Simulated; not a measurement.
The calculation used DFT PBE, scalar-relativistic, plane waves, PAW. All cells share a 420 eV cutoff and Γ-centred k meshes spaced about 0.3 Å⁻¹ or finer (0.25 for metals, 2π included). No spin polarisation.

These are static total energies at zero pressure.

Compare these two cells of Ta₂Be, each relaxed at this level.

A.

```cif
data_structure
_symmetry_space_group_name_H-M 'I4/mcm'
_symmetry_Int_Tables_number 140
_cell_length_a 6.0311
_cell_length_b 6.0311
_cell_length_c 4.9159
_cell_angle_alpha 90.000
_cell_angle_beta 90.000
_cell_angle_gamma 90.000
_cell_volume 178.81
loop_
_atom_site_label
_atom_site_type_symbol
_atom_site_symmetry_multiplicity
_atom_site_Wyckoff_symbol
_atom_site_fract_x
_atom_site_fract_y
_atom_site_fract_z
_atom_site_occupancy
Ta1 Ta 8 h 0.83940 0.66060 0.50000 1
Be1 Be 4 a 0.00000 0.00000 0.75000 1
```

B.

```cif
data_structure
_symmetry_space_group_name_H-M 'P-62m'
_symmetry_Int_Tables_number 189
_cell_length_a 6.7650
_cell_length_b 6.7650
_cell_length_c 3.4466
_cell_angle_alpha 90.000
_cell_angle_beta 90.000
_cell_angle_gamma 120.000
_cell_volume 136.60
loop_
_atom_site_label
_atom_site_type_symbol
_atom_site_symmetry_multiplicity
_atom_site_Wyckoff_symbol
_atom_site_fract_x
_atom_site_fract_y
_atom_site_fract_z
_atom_site_occupancy
Ta1 Ta 3 f 0.25501 0.00000 0.00000 1
Ta2 Ta 3 g 0.59597 0.00000 0.50000 1
Be1 Be 2 c 0.33333 0.66667 0.00000 1
Be2 Be 1 b 0.00000 0.00000 0.50000 1
```

Task: Which is lower in energy, and by how much?

Result: A is lower, by 73 meV/atom. A has space group I4/mcm (No. 140), 14.9 Å³/atom and no gap on its mesh; B has the Fe2P type, space group P-62m (No. 189), 15.2 Å³/atom and no gap. Counting all near atoms (those within 1.25 times the shortest distance at each site; a plus sign parts nearer from farther groups; a slash parts the counts of unlike sites), A has Ta 15, Be 10 and B has Ta 11/4+8, Be 6+3/9. In A, around Ta lie 4 Be at 2.58 Å, 3 Ta at 2.74–2.89 Å and 8 Ta at 3.13–3.20 Å; Be has 2 Be at 2.46 Å and 8 Ta at 2.58 Å. In B, around Ta on its first site lie 4 Be at 2.44–2.56 Å, 8 Ta at 2.88–2.99 Å and 2 Ta at 3.45 Å; Ta on its second site is surrounded by 5 Be at 2.68–2.73 Å, 6 Ta at 2.88–2.95 Å and 6 Ta at 3.45–3.56 Å; Be on a site of symmetry -6 has 9 Ta at 2.56–2.68 Å; 1 more site not described. Both come from trial cells of a structure search.

These runs have no spin–orbit coupling, which can matter for Ta. Cells relaxed within their symmetry can be saddle points.

Wall time of the runs, where recorded: PBE cell relaxation (2 runs, 6 to 9 atoms), 1.8 to 4.5 min each on one thread; PBE phonon run, 14 min on 3 threads. They ran on AMD EPYC 7571. Launch command of the longest: `dft run input.yaml --threads 3 --pin off --max-ram 7680MiB --backend cpu --events-out ev --progress --plain --runs-dir out`. This isn't a like-for-like benchmark. The hosts were shared, so the times are rough. The program was a development build.
